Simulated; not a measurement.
Problem. Write an input for a single-point calculation of EuSe with PBEsol (scalar-relativistic), a cutoff of 420 eV (density cutoff 4 times that), a Γ-centred 8×8×8 mesh and Gaussian smearing of 0.05 eV, with collinear spin, starting moments 7.00, 0.00 μB on the atoms in order. Forces, stress and eigenvalues are wanted, and also Löwdin populations. The structure:
```
CELL_PARAMETERS angstrom
0.0000000000 3.4387200300 3.4387200300
3.4387200300 0.0000000000 3.4387200300
3.4387200300 3.4387200300 0.0000000000
ATOMIC_POSITIONS crystal
Eu 0.0000000000 0.0000000000 0.0000000000
Se 0.2500000000 0.2500000000 0.2500000000
```

Solution. 
```yaml
crystal:
  lattice:
    - [0.0, 3.43872003, 3.43872003]
    - [3.43872003, 0.0, 3.43872003]
    - [3.43872003, 3.43872003, 0.0]
  atoms:
    - { symbol: Eu, position: [0.0, 0.0, 0.0], spin: 7.0 }
    - { symbol: Se, position: [0.25, 0.25, 0.25] }
basis:
  ecutwfc: 420
  ecutrho_ratio: 4
kpoints:
  mp_grid: { grid: [8, 8, 8] }
hamiltonian:
  xc: pbesol
scf:
  occupations: { method: gaussian, width: 0.05 }
output:
  forces: true
  stress: true
  eigenvalues: true
  populations: true
magnetization:
  spin_polarized: true
```

Launched as:
```sh
dft run input.yaml --threads 4 --pin off --max-ram 8192MiB --backend cpu --events-out ev --progress --plain --runs-dir out
```

Run as written, it has 33 valence electrons, 1639 plane waves at Γ, 24 symmetry operations and 29 irreducible k-points; it took 13 SCF iterations in all. It ran for 7.5 s on 4 threads of Arm Neoverse V1 (shared host), peak memory 0.49 GiB.

This is a trial structure; measured cells of the compound in the Crystallography Open Database are in space group Fm-3m (rock salt).
